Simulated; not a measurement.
The calculation used DFT PBE, scalar-relativistic, plane waves, PAW. All cells share a 420 eV cutoff and Γ-centred k meshes spaced at most about 0.3 Å⁻¹ (about 0.25 or finer for metals, 2π included). Spin is collinear.

Each guess is relaxed in cell and atoms at zero pressure, on a coarse mesh first where it starts far from rest and then on a converged one. The steps can't lower the symmetry of the start, but it can rise. Energies are static (0 K, no zero-point motion).

Two unrelaxed guesses for MgCuC4N4:

Guess 1. (collinear spin from parallel moments)

Space group P-43m (No. 215). a = 5.961 Å, b = 5.961 Å, c = 5.961 Å, α = 90.00°, β = 90.00°, γ = 90.00°
```tsv
atom	site	symmetry	x	y	z
Mg	1b	-43m	0.5000	0.5000	0.5000
Cu	1a	-43m	0.0000	0.0000	0.0000
C	4e	.3m	0.1857	0.1857	0.1857
N	4e	.3m	0.2990	0.2990	0.2990
```

Guess 2. (collinear spin from parallel moments)

Space group P-43m (No. 215). a = 5.955 Å, b = 5.955 Å, c = 5.955 Å, α = 90.00°, β = 90.00°, γ = 90.00°
```json
{"atom": "Mg", "site": "1a", "symmetry": "-43m", "x": "0.0000", "y": "0.0000", "z": "0.0000"}
{"atom": "Cu", "site": "1b", "symmetry": "-43m", "x": "0.5000", "y": "0.5000", "z": "0.5000"}
{"atom": "C", "site": "4e", "symmetry": ".3m", "x": "0.1920", "y": "0.1920", "z": "0.1920"}
{"atom": "N", "site": "4e", "symmetry": ".3m", "x": "0.3054", "y": "0.3054", "z": "0.3054"}
```

Question: Do they relax into the same structure? If not, which is lower?

Answer: No. Guess 1 ends lower, by 155 meV/atom. Guess 1: P-43m at 21.2 Å³/atom → P-43m at 21.2 Å³/atom; Guess 2: P-43m at 21.1 Å³/atom → P-43m at 22.7 Å³/atom. The shortest distance is 1.17 Å (C–N) in the end of guess 1 and 1.17 Å (C–N) in the end of guess 2. End of guess 1. Conventional cell: a = 5.964 Å. Around Mg lie 4 N at 2.05 Å; Cu is surrounded by 4 C at 1.95 Å; around C lie 1 N at 1.17 Å and 1 Cu at 1.95 Å; N is surrounded by 1 C at 1.17 Å and 1 Mg at 2.05 Å. End of guess 2. Conventional cell: a = 6.103 Å. Mg is surrounded by 4 C at 2.18 Å; around Cu lie 4 N at 1.94 Å; C is surrounded by 1 N at 1.17 Å and 1 Mg at 2.18 Å; around N lie 1 C at 1.17 Å and 1 Cu at 1.94 Å.

Ends held by symmetry can be saddle points. Even the lowest of the cells shown lies +0.23 eV/atom against the elements. In such compounds of Cu a zero gap at this level may well be an artefact, since no Hubbard U is applied. Another magnetic order may lie lower. Some types were kept out of the candidates beforehand, so the set may lack a known form.
